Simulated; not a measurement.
Recipe of this trial structure of TeO: species swapped into a database cell of NdPd (Cmcm, No. 63), with O on the Nd sites and Te on the Pd sites. The dimensions are guesses.

```xyz
4
Lattice="1.9504 -5.4050 0.0000 1.9504 5.4050 0.0000 0.0000 0.0000 4.6487" Properties=species:S:1:pos:R:3 pbc="T T T"
Te    1.9504    4.4827    3.4865
Te    1.9504   -4.4827    1.1622
O     1.9504    1.4757    3.4865
O     1.9504   -1.4757    1.1622
```

Level of theory: DFT PBE, scalar-relativistic, plane waves, PAW. Cutoff 420 eV, Gaussian smearing, Γ-centred meshes. Cell and atoms relax first on a coarse mesh, the cell is then made exact in the group found at 0.06 to 0.08 Å, and last on a converged mesh; the steps can't lower the symmetry of their start. No spin polarisation.

A guess keeps its type if space group and coordination stay and the shape of the cell changes little (axis ratios within about 15 %, angles within 6°); the volume may change.

Task: Does it keep its structure type, or change into something else?

Result: It doesn't keep its type. The symmetry stays Cmcm (No. 63). The volume per atom shrinks by 19.7 %, from 24.5 to 19.7 Å³. The shortest distance goes from 2.97 Å (Te–Te) to 1.89 Å (Te–O). Counting neighbours within 15 % of an atom's shortest distance, the start has O 7, Te 9 and the end O 1, Te 1. In detail, at the end Te has 1 O at 1.89 Å; O is surrounded by 1 Te at 1.89 Å.

```cif
data_structure
_symmetry_space_group_name_H-M 'Cmcm'
_symmetry_Int_Tables_number 63
_cell_length_a 3.1528
_cell_length_b 8.1213
_cell_length_c 6.1503
_cell_angle_alpha 90.000
_cell_angle_beta 90.000
_cell_angle_gamma 90.000
_cell_volume 157.48
loop_
_atom_site_label
_atom_site_type_symbol
_atom_site_symmetry_multiplicity
_atom_site_Wyckoff_symbol
_atom_site_fract_x
_atom_site_fract_y
_atom_site_fract_z
_atom_site_occupancy
Te1 Te 4 c 0.50000 0.45197 0.75000 1
O1 O 4 c 0.50000 0.21891 0.75000 1
```

Energies over the elements count from the elements' standard structures at the same level (O₂ as a molecule), with no fitted energy shifts.

Task: At what energy does it end?

Result: −0.36 eV/atom.

The last run used a 12×12×6 mesh (in the run's order of axes) for its 4-atom cell and Gaussian smearing of 0.10 eV. Weakly bound directions are ill-defined at this level, which has no dispersion term. These runs have no spin–orbit coupling, which can matter for Te. The reference form of Te is held partly by dispersion forces, which this level lacks. Symmetry constrained the relaxation, so the result can be a saddle point. Another cell of the same search, in Cmcm, lies 161 meV/atom lower, so this cell isn't the stable form at this level.

Run times: 4 of the runs behind this (inputs of 4 to 8 atoms; 1 unconverged or failed) lasted 52 s to 12 min of wall time each, on 1 to 4 threads of Arm Neoverse N1. Launch command of the longest: `dft run input.yaml --threads 1 --pin off --max-ram 2560MiB --backend cpu --events-out ev --progress --plain --runs-dir out`. The hosts were shared with other jobs. The program was a development build.
